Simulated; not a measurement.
**AuCu3-type YPt3**

Method: PBE, scalar-relativistic; no spin polarisation; PAW, 420 eV, 8×8×8 k-mesh, Gaussian smearing of 0.05 eV. The datasets are the program's generated set soft_2.

```
CELL_PARAMETERS angstrom
4.12382 0.00000 0.00000
0.00000 4.12382 0.00000
0.00000 0.00000 4.12382
ATOMIC_POSITIONS crystal
Y 0.00000 0.00000 0.00000
Pt 0.00000 0.50000 0.50000
Pt 0.50000 0.50000 0.00000
Pt 0.50000 0.00000 0.50000
```

The start was a prototype's sites filled with these elements; the Crystallography Open Database holds the compound in this structure.

Cell and atoms are those of this level's equilibrium.

The cell has space group Pm-3m (read at 0.01 Å). In it the stress is -0.01, -0.01, -0.01, 0.00, 0.00, 0.00 GPa and the largest force component 0.000 eV/Å. Each change below starts from this cell, without further relaxation. Stress is in GPa, positive in compression, in the order xx, yy, zz, yz, xz, xy; energies are counted from the cell above and are free energies with the smearing's entropy, which match forces and stress in a metal.

Problem. What happens when atom 4 (Pt) is moved by 0.20 Å along x?

Solution. The energy changes by 174.6 meV per cell, and the force on it along the shift is -1.758 eV/Å (−F/u = 8.79 eV/Å²). Stress: 1.65, 1.84, 1.54, 0.00, 0.00, 0.00.
| atom | Fx (eV/Å) | Fy | Fz |
| --- | --- | --- | --- |
| Y1 | 0.935 | 0.000 | 0.000 |
| Pt2 | 0.716 | 0.000 | 0.000 |
| Pt3 | 0.106 | 0.000 | 0.000 |
| Pt4 | -1.758 | 0.000 | 0.000 |
In a harmonic crystal the energy would rise by −½F·u = ½ × 8.79 × 0.20² eV = 175.8 meV, which matches.

Problem. One atom was moved along a Cartesian axis, and these forces appeared. Which atom, and about how far?
```tsv
atom	Fx (eV/Å)	Fy	Fz
Y1	0.000	0.366	0.000
Pt2	0.000	-0.694	0.000
Pt3	0.000	0.048	0.000
Pt4	0.000	0.279	0.000
```

Solution. Atom 2 (Pt) is moved by 0.08 Å along y; the energy changes by 27.7 meV per cell.

Problem. A single strain component, atoms carried along, gave the stress 0.03, -0.01, 0.03, 0.00, -0.90, 0.00. Which component, and about how large?

Solution. An engineering strain of 1 % in xz; the energy changes by 2.0 meV per cell.

Problem. What stress follows from an engineering strain of 1 % in zz, atoms carried along?

Solution. -1.37, -1.37, -2.24, 0.00, 0.00, 0.00 GPa; the energy changes by 4.9 meV per cell.
The change of the stress over the strain gives a clamped-atom stiffness of about 223 GPa for this component, a secant value that lies under the elastic constant in tension and over it in compression, by several per cent for each per cent of strain.
In a harmonic crystal the energy would rise by V(½Cε² − σ₀ε), with σ₀ the stress of the unstrained cell, = 4.9 meV, which matches.

Problem. All atoms and the cell are disturbed at random:
```xyz
4
Lattice="4.1225 -0.0033 0.0560 -0.0033 4.1208 -0.0053 0.0560 -0.0053 4.1758" Properties=species:S:1:pos:R:3 pbc="T T T"
Y     0.0010    0.0029   -0.0238
Pt    0.0580    2.0760    2.0848
Pt    2.0294    2.0482    0.0476
Pt    2.0869   -0.0148    2.1180
```
Give the energy change, the stress and the forces.

Solution. 38.4 meV per cell; stress -1.09, -1.39, -2.20, 0.23, -2.28, 0.21 GPa.
| atom | Fx (eV/Å) | Fy | Fz |
| --- | --- | --- | --- |
| Y1 | -0.173 | 0.004 | 0.208 |
| Pt2 | -0.333 | -0.185 | 0.027 |
| Pt3 | 0.370 | 0.078 | -0.183 |
| Pt4 | 0.137 | 0.103 | -0.052 |

Problem. All atoms and the cell are disturbed at random:
```xyz
4
Lattice="4.0854 -0.0133 -0.0125 -0.0133 4.1932 -0.0077 -0.0125 -0.0077 4.0511" Properties=species:S:1:pos:R:3 pbc="T T T"
Y     0.0555   -0.0460   -0.0109
Pt   -0.0450    2.0685    2.0935
Pt    2.0889    2.0985   -0.0293
Pt    1.9602    0.0513    1.9776
```
Give the energy change, the stress and the forces.

Solution. 153.6 meV per cell; stress 4.05, 0.85, 4.68, 0.49, 0.29, 0.41 GPa.
```
atom  Fx (eV/Å)      Fy      Fz
  Y1     -0.710   0.326   0.174
 Pt2      0.237   0.180  -0.811
 Pt3     -0.431  -0.061   0.322
 Pt4      0.904  -0.444   0.315
```

These numbers lack spin–orbit coupling. The relaxed cell is 4 % larger in volume than the cell of this structure in the Crystallography Open Database (16.84 Å³/atom, 1973).

The restoring force on a displaced Pt atom comes mainly from neighbours whose bonds are stretched or compressed. Y takes up 0.935 eV/Å and one Pt sublattice 0.716, while the Pt sublattice whose bonds lie perpendicular to the shift takes only 0.106. Y–Pt and Pt–Pt contacts are equally long in this structure, so the larger Y response points to a stiffer heteroatomic contact. Probable reasons are Y 4d–Pt 5d hybridisation with charge transfer towards Pt, and the larger size of Y.

The elastic response is that of a metal rather than of a network of central springs. Uniaxial strain induces a transverse stress of -1.37 GPa, against a shear stress of -0.90 GPa for equal engineering strain. This violates the Cauchy relation in the sense expected when delocalised electrons resist volume change. Because every atom sits on an inversion centre, homogeneous strain causes no internal relaxation to first order, and the clamped-atom stiffness is also the relaxed one. Since periodic images move together, the displacements don't test for instabilities at shorter wavelengths.

Time and hardware: 7 timed runs behind this (PBE single point; inputs of 4 atoms) took 6.7 to 28 s of wall time each (median 21 s), on 2 threads of Intel Xeon at 2.7 GHz. Launch command: `dft run input.yaml --threads 2 --pin off --max-ram 2662MiB --backend cpu --events-out ev --progress --plain --runs-dir out`. The hosts were shared, so the times are rough. The program was a development build.
